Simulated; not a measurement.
An input:

```yaml
crystal:
  lattice:
    - [3.1143789863, 0.0, 0.0]
    - [-1.5571894932, 2.6971313192, 0.0]
    - [0.0, 0.0, 5.2827171125]
  atoms:
    - { symbol: Hg, position: [0.3333333333, 0.6666666667, 0.25] }
    - { symbol: Hg, position: [0.6666666667, 0.3333333333, 0.75] }
hamiltonian:
  xc: lda
  pseudopotentials:
    kind: paw_fr
    paw:
      Hg: "pseudopotentials/Hg.paw"
basis:
  ecutwfc: 420
  fft_grid_basis: typed
kpoints:
  mp_grid: { grid: [12, 12, 6], shift: [0, 0, 0] }
magnetization:
  noncollinear: true
  spin_orbit: true
scf:
  occupations: { method: fermi_dirac, width: 0.1 }
```

Terminal output

```
Warning: the record states the generating functional pbe (its physics header spells it `PBE`), which answers neither for hamiltonian.xc's functional nor for the lda family's — results may be inconsistent (PPs are generated against a specific XC)
Engine: dft, aarch64-unknown-linux-gnu
Pseudopotentials: kind: paw_fr
Pseudopotential: Hg, paw_fr, valence charge 20, recommended cutoff 420 eV (normal) 
Functional definition: SPW92
  exchange = slater_x
  correlation = pw_c
non-collinear run that drives no moment, with spin-orbit: no starting moment large enough to seed its density (crystal.atoms[].spin), no starting occupations that ask for one, no magnetisation constraint and no magnetic field, so the semilocal B_xc is pinned to zero
Crystal: 2 atoms, lattice volume = 44.374 Å³
Basis set: ecut = 420 eV, 881 PW (Γ)
Bands: 48, of which v1, the nominal top of the filled ones, is band 40 counted from 1 (39 counted from 0)
Symmetry: 24 space group operations + 24 with time reversal
Magnetic group: BNS 194.264 (UNI 1494), of the structure as read, at distance tolerance 3.5e-5 Å
k-points: 76 of 864
Projection manifold: j_resolved (fully-relativistic pseudo-atomic orbitals)
Non-local potential: Hg, projectors of the file, l = 0: 3, l = 1: 4, l = 2: 4, l = 3: 2
PAW form: soft (Blöchl's): semilocal exchange-correlation on the pseudo side does not see the compensation charge
PAW frozen core: Hg, regenerated for the run's functional, and the local potential with it (the file was generated under x = pbe(κ = 0.804, μ = 0.2195149727645171), c = pbe(β = 0.06672455060314922))
PAW one-centre angular grid: Hg, 590 points (default); XC on 64 Gauss nodes
Initial density: superposition of atomic densities (chi_scale 0.1, normalization cell)
Initial wavefunctions: pseudopotential atomic-orbital guess
Functional: x = slater, c = lda
SCF iter   1: F=—  HF=-27123.042131 eV  |F-HF|=—  |Δ(HF+E_count)|=         —  Δρ=2.88e-2  dr2=4.70e-1  dr2_m=0.00e0 (ungated)  ethr=3.10e-3  |M|=0.00e0 ∫|m|=0.00e0 μB  |m|>n=0.0e0 m-floor=0.0e0 τ_xc=0.0e0  β_m=0.30  ⟨swp⟩=7.5  Hψ=8050  notcnv=0  defer=22
spin=Noncollinear: Kerker preconditioning applied to the charge; magnetization (m_x, m_y, m_z) channels mix plain (no charge-response kernel on spin).
SCF iter   2: F=—  HF=-27122.967472 eV  |F-HF|=—  |Δ(HF+E_count)|=   7.47e-2  Δρ=2.15e-2  dr2=2.67e-1  dr2_m=0.00e0 (ungated)  ethr=1.17e-3  |M|=0.00e0 ∫|m|=0.00e0 μB  |m|>n=0.0e0 m-floor=0.0e0 τ_xc=0.0e0  β_m=0.65  ⟨swp⟩=1.0  Hψ=2128  notcnv=0  defer=44
SCF iter   3: F=—  HF=-27122.876303 eV  |F-HF|=—  |Δ(HF+E_count)|=   9.12e-2  Δρ=5.51e-3  dr2=7.41e-3  dr2_m=0.00e0 (ungated)  ethr=6.68e-4  |M|=0.00e0 ∫|m|=0.00e0 μB  |m|>n=0.0e0 m-floor=0.0e0 τ_xc=0.0e0  β_m=0.82  ⟨swp⟩=2.0  Hψ=2900  notcnv=0  defer=48
SCF iter   4: F=—  HF=-27122.878467 eV  |F-HF|=—  |Δ(HF+E_count)|=   2.16e-3  Δρ=2.41e-3  dr2=3.56e-3  dr2_m=0.00e0 (ungated)  ethr=1.85e-5  |M|=0.00e0 ∫|m|=0.00e0 μB  |m|>n=0.0e0 m-floor=0.0e0 τ_xc=0.0e0  β_m=0.91  ⟨swp⟩=2.0  Hψ=3463  notcnv=0  defer=120
SCF iter   5: F=—  HF=-27122.877429 eV  |F-HF|=—  |Δ(HF+E_count)|=   1.04e-3  Δρ=5.56e-4  dr2=1.85e-4  dr2_m=0.00e0 (ungated)  ethr=8.90e-6  |M|=0.00e0 ∫|m|=0.00e0 μB  |m|>n=0.0e0 m-floor=0.0e0 τ_xc=0.0e0  β_m=0.90  ⟨swp⟩=2.0  Hψ=2502  notcnv=0  defer=124
SCF iter   6: F=—  HF=-27122.877370 eV  |F-HF|=—  |Δ(HF+E_count)|=   5.90e-5  Δρ=1.27e-4  dr2=1.01e-5  dr2_m=0.00e0 (ungated)  ethr=4.63e-7  |M|=0.00e0 ∫|m|=0.00e0 μB  |m|>n=0.0e0 m-floor=0.0e0 τ_xc=0.0e0  β_m=0.95  ⟨swp⟩=2.7  Hψ=2638  notcnv=0  defer=126
SCF iter   7: F=—  HF=-27122.877358 eV  |F-HF|=—  |Δ(HF+E_count)|=   1.16e-5  Δρ=1.52e-5  dr2=1.23e-7  dr2_m=0.00e0 (ungated)  ethr=2.53e-8  |M|=0.00e0 ∫|m|=0.00e0 μB  |m|>n=0.0e0 m-floor=0.0e0 τ_xc=0.0e0  β_m=0.97  ⟨swp⟩=2.0  Hψ=2628  notcnv=0  defer=126
SCF iter   8: F=-27122.877358 eV  HF=-27122.877358 eV  |F-HF|=2.32e-9  |Δ(HF+E_count)|=   2.01e-8  Δρ=3.53e-6  dr2=6.05e-9  dr2_m=0.00e0 (ungated)  ethr=2.50e-10  |M|=0.00e0 ∫|m|=0.00e0 μB  |m|>n=0.0e0 m-floor=0.0e0 τ_xc=0.0e0  ⟨swp⟩=2.1  Hψ=3659  notcnv=0
SCF 1 converged in 8 iterations: F = -27122.877358 eV  dr2 = 6.05e-9
SCF converged after 8 iterations
Magnetization: |M| = 0.0000 μB,  M = (+0.0000, +0.0000, +0.0000) μB
Absolute magnetization: 0.0000 μB (∫|m|)
  site 0: m = (+0.0000, +0.0000, +0.0000) μB, |m| = 0.0000 μB  (R = 1.28 Å)
  site 1: m = (+0.0000, +0.0000, +0.0000) μB, |m| = 0.0000 μB  (R = 1.28 Å)
Free energy (F): -27122.877358 eV
Harris-Foulkes:  -27122.877358 eV  (|F-HF|=2.32e-9)
Internal energy: -27122.851861 eV  (E = F + TS)
E sigma→0 (E₀):  -27122.864610 eV
Entropy (-TS):   -0.025497 eV (-12.749 meV/atom)
Fermi energy:    15.627295 eV
--- Per-component energies (eV) ---
  E_band       = -757.817062
  E_kinetic    = 1210.600178
  E_local      = -4787.283444  (includes V_loc(G=0)·N_el)
  E_nonlocal   = 129.550561
  E_hartree    = 2048.868660
  E_xc         = -439.681885
  E_vxc        = -526.328594  (∫ρ·V_xc dr)
  E_paw        = -19367.063673  (= ΣΔE_a)
  E_vpaw       = -882.098560  (= ΣTr[D̂ρ^β])
  E_aug_tail   = 0.001609  (compensation charges beyond the density's cutoff)
  E_ewald      = -5919.014815
  E_core_change = 1.170949  (= ΣΔE_core)
  E_smearing   = -0.025497  (= −TS)
  E_closure    = -0.000000  (closes the sum)
  Σ components = -27122.877358   (vs F -27122.877358, Δ=0.00e0)
```

Run time: the run behind this (2 atoms in its input) took 8.8 s on 2 threads of Arm Neoverse V1. The host was shared, so the time is rough. The program was a development build.
